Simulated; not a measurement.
An ordered 4-atom cell of BeSnSb2 on the wurtzite lattice (P3m1) was relaxed with 5 functionals, cell and atoms free, the symmetry of the start kept (meshes: PBE 6×6×4, r2SCAN 6×6×4, PBEsol 6×6×4, LDA 6×6×4, HSE06 6×6×2). Note: simulated data, non-magnetic, for a generated structure that need not be the stable one.

The LDA result:
```cif
data_structure
_symmetry_space_group_name_H-M 'P 1'
_symmetry_Int_Tables_number 1
_cell_length_a 4.2050
_cell_length_b 4.2050
_cell_length_c 7.0281
_cell_angle_alpha 90.000
_cell_angle_beta 90.000
_cell_angle_gamma 120.000
_cell_volume 107.62
loop_
_atom_site_label
_atom_site_type_symbol
_atom_site_fract_x
_atom_site_fract_y
_atom_site_fract_z
_atom_site_occupancy
Be1 Be 0.33333 0.66667 0.97561 1
Sn1 Sn 0.66667 0.33333 0.52505 1
Sb1 Sb 0.33333 0.66667 0.33037 1
Sb2 Sb 0.66667 0.33333 0.91897 1
```

The symmetry is P3m1 (No. 156, trigonal); a = 4.205 Å, c = 7.028 Å in the conventional setting, 26.91 Å³ an atom. Be is surrounded by 4 Sb at 2.46–2.49 Å; Sn is surrounded by 4 Sb at 2.77–2.79 Å; Sb is surrounded by 1 Be at 2.49 Å and 3 Sn at 2.79 Å; Sb is surrounded by 3 Be at 2.46 Å and 1 Sn at 2.77 Å.

Problem. Order the functionals by the relaxed volume, smallest first.
A. LDA
B. PBE
C. r2SCAN
D. HSE06
E. PBEsol

Solution. A (26.91 Å³/atom), E (27.64 Å³/atom), D (28.02 Å³/atom), C (28.36 Å³/atom), B (28.84 Å³/atom).

Problem. What lattice does PBE give?

Solution. a = 4.301 Å, c = 7.199 Å; the volume differs by +7.2 % from LDA's. Be is surrounded by 4 Sb at 2.52–2.56 Å; Sn is surrounded by 4 Sb at 2.83–2.85 Å; Sb is surrounded by 1 Be at 2.56 Å and 3 Sn at 2.85 Å (further sites aren't listed).

Problem. How does the cell change with PBEsol?

Solution. a = 4.244 Å, c = 7.090 Å; the volume differs by +2.7 % from LDA's. Around Be lie 4 Sb at 2.48–2.52 Å; around Sn lie 4 Sb at 2.79–2.81 Å; around Sb lie 1 Be at 2.52 Å and 3 Sn at 2.81 Å (further sites aren't listed).

Problem. Held at the r2SCAN cell, what mean stress do LDA and PBE find, and does its sign point to their own minimum?

Solution. Yes. LDA -2.47 GPa, and its relaxed volume is -5.1 % from r2SCAN's; PBE +0.96 GPa, and its relaxed volume is +1.7 % from r2SCAN's. Compression counts positive, so a positive stress asks for a larger cell.

The cell is metallic with PBE, PBEsol, LDA, and these meshes limit the relaxed cells of a metal. A gap that a hybrid shows on its coarser mesh alone may close between the points.

No spin-orbit coupling is included; it can move band edges with weight on the heavy atoms by tenths of an eV.

Wall times with 4 atoms in the input: LDA single point, 16 s; PBE band structure, 22 s; PBEsol relaxation, 24 s; LDA relaxation, 25 s; PBE relaxation, 31 s; r2SCAN relaxation, 61 s; HSE06 relaxation, 6.4 min. They ran on 2 threads of Arm Neoverse V1. Launch command: `dft run input.yaml --threads 2 --pin off --max-ram 2211MiB --backend cpu --events-out ev --progress --plain --runs-dir out`. The times give a sense of scale, and aren't a controlled comparison. The hosts were shared, and the program was a development build.
